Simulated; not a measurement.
Method: DFT PBE, scalar-relativistic, plane waves, PAW. All cells share a 420 eV cutoff and Γ-centred k meshes spaced about 0.3 Å⁻¹ or finer (0.25 for metals, 2π included). No spin polarisation.

Relaxed structures of La2N3O, with energies over the first row. Coordination counts N or O atoms around La (for each partner element, those within 1.25 times its shortest distance or 1.15 times the sum of covalent radii, where it is the nearest in units of that sum or under 1.3; a plus sign parts groups by distance over the sum of covalent radii; a slash parts the counts of unlike sites).

```
#   form                          sites  V (Å³/atom)  coordination  ΔE (meV/atom)
1     P1  La 1a, 1a; N 1a, 1a, 1a; O 1a         20.9      La 4+3/7              0
2  I-4m2          La 4e; N 4e, 2c; O 2d         21.0          La 4            121
```

A further structure, relaxed alike:

```cif
data_structure
_symmetry_space_group_name_H-M 'P3m1'
_symmetry_Int_Tables_number 156
_cell_length_a 4.0460
_cell_length_b 4.0460
_cell_length_c 8.0139
_cell_angle_alpha 90.000
_cell_angle_beta 90.000
_cell_angle_gamma 120.000
_cell_volume 113.61
loop_
_atom_site_label
_atom_site_type_symbol
_atom_site_symmetry_multiplicity
_atom_site_Wyckoff_symbol
_atom_site_fract_x
_atom_site_fract_y
_atom_site_fract_z
_atom_site_occupancy
La1 La 1 b 0.33333 0.66667 0.31763 1
La2 La 1 c 0.66667 0.33333 0.67879 1
N1 N 1 a 0.00000 0.00000 0.06571 1
N2 N 1 a 0.00000 0.00000 0.91873 1
N3 N 1 c 0.66667 0.33333 0.39035 1
O1 O 1 b 0.33333 0.66667 0.62879 1
```

Problem. Place it among the others.

Solution. It falls between rows 1 and 2, 25 meV/atom above row 1, with space group P3m1 (No. 156) and 18.9 Å³/atom. Counting N or O atoms around La, this cell has La 4+3 and row 1 has La 4+3/7. This cell and row 1 both hold N–N pairs. Around La on its first site lie 3 N at 2.41 Å, 1 O at 2.49 Å and 3 N at 3.09 Å; La on its second site has 1 N at 2.31 Å, 3 O at 2.37 Å and 3 N at 3.03 Å; around N on its first site lies 1 N at 1.18 Å; around O lie 4 La at 2.37–2.49 Å; 2 more sites not described.

For metals, differences of a few meV/atom aren't resolved. In P1, P3m1, I-4m2 an odd number of electrons in the primitive cell allows no gap without spin; a larger cell or a magnetic state could open one. A magnetic state wasn't ruled out in cells without spin, among them P3m1, I-4m2. With atoms moved at random, row 1 came back. Row 2 and the further cell had no clear such test and can be saddle points.

Wall time of the runs, where recorded: PBE cell relaxation (3 runs, 6 atoms), 6.3 to 16 min each on one thread; PBE phonon run, 9.7 min on 3 threads. They ran on Arm Neoverse V1. Launch command of the longest: `dft run input.yaml --threads 1 --pin off --max-ram 2560MiB --backend cpu --events-out ev --progress --plain --runs-dir out`. The times give a sense of scale, and aren't a controlled comparison. The hosts were shared, and the program was a development build.
